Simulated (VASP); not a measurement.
# ZrSe₂: convergence, binding of two layers

ZrSe₂, sheet, 6 atoms in the cell. Rev-vdW-DF2; PAW potentials Se, Zr_sv (PBE set). VASP 6.6.1.

Wanted: binding curve within 0.003 eV per cell.

In-plane mesh in multiples of three: yes; Starting cell: layer relaxed first with the same functional; Shift of the second layer (fractional): 0, 0.

The series start from vacuum (Å): 14; Cutoff ENCUT (eV): 300; k spacing (1/Å): 0.3; SCF threshold EDIFF (eV): 1e-6; PREC: Accurate; LREAL: .FALSE.. Each series keeps the choices made before it, and each single choice may use up half of a tolerance. Times cover all steps of a run.

## Vacuum (Å)

| Vacuum (Å) | Binding curve, largest deviation (eV per cell) | Time (s) |
|---|---|---|
| 6 | 0.0058 | 333 |
| 9 | 0.0025 | 488 |
| 14 | 0.0005 | 715 |
| 20 (reference) | 0.0000 | 925 |

## Cutoff ENCUT (eV)

| Cutoff ENCUT (eV) | Binding curve, largest deviation (eV per cell) | Time (s) |
|---|---|---|
| 230 | 0.0013 | 441 |
| 260 | 0.0002 | 396 |
| 300 | 0.0001 | 715 |
| 410 (reference) | 0.0000 | 1231 |

## k spacing (1/Å)

| k spacing (1/Å) | Binding curve, largest deviation (eV per cell) | Time (s) |
|---|---|---|
| 0.8 | 0.0101 | 129 |
| 0.5 | 0.0017 | 380 |
| 0.3 | 0.0013 | 441 |
| 0.2 (reference) | 0.0000 | 448 |

## SCF threshold EDIFF (eV)

| SCF threshold EDIFF (eV) | Binding curve, largest deviation (eV per cell) | Time (s) |
|---|---|---|
| 0.0001 | 0.0003 | 258 |
| 1e-5 | 0.0007 | 356 |
| 1e-6 | 0.0000 | 441 |
| 1e-7 (reference) | 0.0000 | 559 |

## Question

The rows run from the loosest to the tightest. For each series: choose the loosest value from which every tighter one stays within half of the tolerance.

## Answer

- vacuum (Å): 14
- Cutoff ENCUT (eV): 230
- k spacing (1/Å): 0.3
- SCF threshold EDIFF (eV): 0.0001

## All choices together

| Input | Binding curve, largest deviation (eV per cell) |
|---|---|
| program defaults, 6 A of vacuum, k spacing 0.5 1/A (naive) | 0.0076 |
| chosen settings | 0.0007 |
| reference settings throughout | 0.0000 |

The tolerance is met.

Values of the reference run: Binding curve: -0.254, -0.2315, -0.1957, -0.1589 eV per cell.

## The input

INCAR:
```
SYSTEM = ZrSe2
PREC = Accurate ; ENCUT = 230
EDIFF = 1E-4 ; ISMEAR = 0
SIGMA = 0.05 ; LREAL = .FALSE.
LASPH = .TRUE. ; ALGO = Normal
NELM = 120 ; LWAVE = .FALSE.
LCHARG = .FALSE. ; GGA = MK
LUSE_VDW = .TRUE. ; AGGAC = 0.0
PARAM1 = 0.1234 ; PARAM2 = 0.711357
ZAB_VDW = -1.8867 ; KPAR = 4
```

KPOINTS:
```
Automatic mesh
0
Gamma
  9 9 1
  0 0 0
```

POSCAR.step1:
```
ZrSe2
1.0
    3.7759132179      0.0000000000      0.0000000000
   -1.8879566090      3.2700367692      0.0000000000
    0.0000000000      0.0000000000     17.1735655635
Se Zr
2 1
Direct
    0.0000000000      1.0000000000      0.4076031837
    0.3333333334      0.6666666666      0.5923968163
    0.6666666667      0.3333333333      0.5000000112
```

POSCAR.step2:
```
ZrSe2
1.0
    3.7759132179      0.0000000000      0.0000000000
   -1.8879566090      3.2700367692      0.0000000000
    0.0000000000      0.0000000000     23.3695655660
Se Zr
4 2
Direct
    0.0000000000      1.0000000000      0.2995348793
    0.3333333334      0.6666666666      0.4353339619
    0.0000000000      1.0000000000      0.5646660381
    0.3333333334      0.6666666666      0.7004651207
    0.6666666667      0.3333333333      0.3674344288
    0.6666666667      0.3333333333      0.6325655877
```

POSCAR.step3:
```
ZrSe2
1.0
    3.7759132179      0.0000000000      0.0000000000
   -1.8879566090      3.2700367692      0.0000000000
    0.0000000000      0.0000000000     23.6695655657
Se Zr
4 2
Direct
    0.0000000000      1.0000000000      0.2957384233
    0.3333333334      0.6666666666      0.4298163199
    0.0000000000      1.0000000000      0.5701836801
    0.3333333334      0.6666666666      0.7042615767
    0.6666666667      0.3333333333      0.3627773797
    0.6666666667      0.3333333333      0.6372226365
```

POSCAR.step4:
```
ZrSe2
1.0
    3.7759132179      0.0000000000      0.0000000000
   -1.8879566090      3.2700367692      0.0000000000
    0.0000000000      0.0000000000     23.9695655634
Se Zr
4 2
Direct
    0.0000000000      1.0000000000      0.2920369992
    0.3333333334      0.6666666666      0.4244367941
    0.0000000000      1.0000000000      0.5755632059
    0.3333333334      0.6666666666      0.7079630008
    0.6666666667      0.3333333333      0.3582369047
    0.6666666667      0.3333333333      0.6417631114
```

POSCAR.step5:
```
ZrSe2
1.0
    3.7759132179      0.0000000000      0.0000000000
   -1.8879566090      3.2700367692      0.0000000000
    0.0000000000      0.0000000000     24.2695655624
Se Zr
4 2
Direct
    0.0000000000      1.0000000000      0.2884270830
    0.3333333334      0.6666666666      0.4191902627
    0.0000000000      1.0000000000      0.5808097373
    0.3333333334      0.6666666666      0.7115729170
    0.6666666667      0.3333333333      0.3538086807
    0.6666666667      0.3333333333      0.6461913351
```

Commands (each step's output is kept before the next begins):
```
cat potpaw_PBE.64/Se/POTCAR potpaw_PBE.64/Zr_sv/POTCAR > POTCAR
cp POSCAR.step1 POSCAR
mpirun -np 4 vasp_std > vasp.out
rm WAVECAR CHG
cp POSCAR.step2 POSCAR
mpirun -np 4 vasp_std > vasp.out
rm WAVECAR CHG
cp POSCAR.step3 POSCAR
mpirun -np 4 vasp_std > vasp.out
rm WAVECAR CHG
cp POSCAR.step4 POSCAR
mpirun -np 4 vasp_std > vasp.out
rm WAVECAR CHG
cp POSCAR.step5 POSCAR
mpirun -np 4 vasp_std > vasp.out
```

The chosen input took VASP 6.6.1 258 s on 4 cores (Intel Xeon Platinum 8559C (Emerald Rapids)), a shared host.

## An input that fails: vacuum as thin as the gap between the layers (3 A)

It runs to its end, but against the unchanged starting input it is off by 0.5438 eV per cell in the binding curve.

Vacuum (Å): 14 becomes 3.

Changes against the starting input:
```
(POSCAR.step1)
-    0.0000000000      0.0000000000     17.1735655635
+    0.0000000000      0.0000000000      6.1735655635
-    0.0000000000      1.0000000000      0.4076031837
-    0.3333333334      0.6666666666      0.5923968163
-    0.6666666667      0.3333333333      0.5000000112
+    0.0000000000      1.0000000000      0.2429714214
+    0.3333333334      0.6666666666      0.7570285786
+    0.6666666667      0.3333333333      0.5000000311
(POSCAR.step2)
-    0.0000000000      0.0000000000     23.3695655660
+    0.0000000000      0.0000000000     12.3695655660
-    0.0000000000      1.0000000000      0.2995348793
-    0.3333333334      0.6666666666      0.4353339619
-    0.0000000000      1.0000000000      0.5646660381
-    0.3333333334      0.6666666666      0.7004651207
-    0.6666666667      0.3333333333      0.3674344288
-    0.6666666667      0.3333333333      0.6325655877
+    0.0000000000      1.0000000000      0.1212653744
+    0.3333333334      0.6666666666      0.3778277855
+    0.0000000000      1.0000000000      0.6221722145
+    0.3333333334      0.6666666666      0.8787346256
+    0.6666666667      0.3333333333      0.2495465955
+    0.6666666667      0.3333333333      0.7504534356
(POSCAR.step3)
-    0.0000000000      0.0000000000     23.6695655657
+    0.0000000000      0.0000000000     12.6695655657
-    0.0000000000      1.0000000000      0.2957384233
-    0.3333333334      0.6666666666      0.4298163199
-    0.0000000000      1.0000000000      0.5701836801
-    0.3333333334      0.6666666666      0.7042615767
-    0.6666666667      0.3333333333      0.3627773797
-    0.6666666667      0.3333333333      0.6372226365
+    0.0000000000      1.0000000000      0.1183939569
+    0.3333333334      0.6666666666      0.3688812802
+    0.0000000000      1.0000000000      0.6311187198
+    0.3333333334      0.6666666666      0.8816060431
+    0.6666666667      0.3333333333      0.2436376337
+    0.6666666667      0.3333333333      0.7563623966
(POSCAR.step4)
-    0.0000000000      0.0000000000     23.9695655634
+    0.0000000000      0.0000000000     12.9695655634
-    0.0000000000      1.0000000000      0.2920369992
-    0.3333333334      0.6666666666      0.4244367941
-    0.0000000000      1.0000000000      0.5755632059
-    0.3333333334      0.6666666666      0.7079630008
-    0.6666666667      0.3333333333      0.3582369047
-    0.6666666667      0.3333333333      0.6417631114
+    0.0000000000      1.0000000000      0.1156553774
+    0.3333333334      0.6666666666      0.3603486594
+    0.0000000000      1.0000000000      0.6396513406
+    0.3333333334      0.6666666666      0.8843446226
+    0.6666666667      0.3333333333      0.2380020332
+    0.6666666667      0.3333333333      0.7619979964
(POSCAR.step5)
-    0.0000000000      0.0000000000     24.2695655624
+    0.0000000000      0.0000000000     13.2695655624
-    0.0000000000      1.0000000000      0.2884270830
-    0.3333333334      0.6666666666      0.4191902627
-    0.0000000000      1.0000000000      0.5808097373
-    0.3333333334      0.6666666666      0.7115729170
-    0.6666666667      0.3333333333      0.3538086807
-    0.6666666667      0.3333333333      0.6461913351
+    0.0000000000      1.0000000000      0.1130406262
+    0.3333333334      0.6666666666      0.3522018518
+    0.0000000000      1.0000000000      0.6477981482
+    0.3333333334      0.6666666666      0.8869593738
+    0.6666666667      0.3333333333      0.2326212534
+    0.6666666667      0.3333333333      0.7673787756
```
